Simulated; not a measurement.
Computed with an electronic-structure code, DFT PBE, scalar-relativistic, plane waves, PAW. All cells share a 420 eV cutoff and Γ-centred k meshes spaced at most about 0.3 Å⁻¹ (2π included). No spin polarisation in the final relaxations.

All energies are static (0 K, no zero-point motion). All come from trial cells, and lower structures may exist.

Task: These unrelaxed guesses for Hf2SnSe6 are each relaxed within their symmetry. Order them by the energy at which they end, lowest first.
A.

```
Hf Sn Se
1.0
     3.77998    0.00000    0.00000
    -1.88999    3.27356    0.00000
     0.00000    0.00000   19.14405
Hf Sn Se
2 1 6
Direct
  0.00000 0.00000 0.33333
  0.00000 0.00000 0.66667
  0.00000 0.00000 0.00000
  0.66667 0.33333 0.25237
  0.66667 0.33333 0.58570
  0.66667 0.33333 0.91903
  0.33333 0.66667 0.08097
  0.33333 0.66667 0.41430
  0.33333 0.66667 0.74763
```

B.

```
Hf Sn Se
1.0
     3.32567    1.92008    6.18294
    -3.32567    1.92008    6.18294
     0.00000   -3.84015    6.18294
Hf Sn Se
2 1 6
Cartesian
  0.0000 0.0000 15.4573
  0.0000 0.0000 3.0915
  0.0000 0.0000 9.2744
  -1.1086 -1.9201 7.7349
  -1.1086 1.9201 7.7349
  2.2171 0.0000 7.7349
  1.1086 1.9201 10.8140
  -2.2171 0.0000 10.8140
  1.1086 -1.9201 10.8140
```

Result: A (ends in P-3m1, 0 meV/atom), B (ends in R-3, 48 meV/atom).

No dispersion correction is applied, so the spacing and binding between layers, chains or molecules are poorly described (P-3m1, R-3), and this can change margins and order among such cells. Spin–orbit coupling, which can matter for Hf, is left out. Cells relaxed within their symmetry can be saddle points. Some types were kept out of the candidates beforehand, so the set may lack a known form.

Cost: of two of the runs behind this (PBE cell relaxation; inputs of 9 atoms), the shorter needed 74 s of wall time and the longer 4.5 min, on one thread of Intel Xeon 6975P-C (Granite Rapids). Launch command: `dft run input.yaml --threads 1 --pin off --max-ram 2560MiB --backend cpu --events-out ev --progress --plain --runs-dir out`. The hosts were shared, and the program was a development build.
